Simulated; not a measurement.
The calculation used DFT PBE, scalar-relativistic, plane waves, PAW. All cells share a 420 eV cutoff and Γ-centred k meshes spaced about 0.3 Å⁻¹ or finer (0.25 for metals, 2π included). No spin polarisation.

These are static total energies at zero pressure.

Two relaxed structures of Si5N:

A.

```
CELL_PARAMETERS angstrom
5.76614 -1.37365 0.00000
5.76614 1.37365 0.00000
-1.80742 0.00000 5.62957
ATOMIC_POSITIONS crystal
Si 0.98682 0.98682 0.04633
Si 0.32669 0.32669 0.42263
Si 0.01129 0.01129 0.66065
Si 0.65750 0.65750 0.50740
Si 0.28740 0.28740 0.98866
N 0.56363 0.56363 0.20766
```

B.

```
CELL_PARAMETERS angstrom
3.62371 -3.09729 0.00000
3.62371 3.09729 0.00000
-0.32309 0.00000 4.46572
ATOMIC_POSITIONS crystal
Si 0.45283 0.97033 0.07004
Si 0.97033 0.45283 0.07004
Si 0.16193 0.78364 0.39485
Si 0.78364 0.16193 0.39485
Si 0.50858 0.50858 0.75002
N 0.28361 0.28361 0.89655
```

Question: Which form is favoured at zero pressure, and by what margin per atom?

Answer: B is lower, by 98 meV/atom. A has space group Cm (No. 8), 14.9 Å³/atom and no gap on its mesh; B has space group Cm (No. 8), 16.7 Å³/atom and no gap. Counting Si atoms around N (those within 1.25 times the shortest such distance or 1.15 times the sum of covalent radii), A and B both have N 3. A and B both hold Si–Si bonds in all directions. The lower one is the more open, so pressure narrows the difference. Both come from trial cells of a structure search, whose lowest cell (P1, 16.6 Å³/atom) lies 134 meV/atom below the lower of the two.

Trial moments fell under 0.15 μB along the way in Cm; another start might hold them. With atoms moved at random, A (by 233 meV/atom) fell into a lower structure. B had no clear such test and can be a saddle point. Some types were kept out of the candidates beforehand, so the set may lack a known form.

Wall time of the runs, where recorded: PBE single point (4 runs, 6 atoms), 6.7 to 17 s each; PBE cell relaxation (3 runs, 6 to 12 atoms), 66 s to 4.6 min each. They ran on one thread of AMD EPYC 9R45 (Zen 5). Launch command: `dft run input.yaml --threads 1 --pin off --max-ram 2560MiB --backend cpu --events-out ev --progress --plain --runs-dir out`. Each time covers all that its run computed. The hosts were shared with other jobs. The program was a development build.
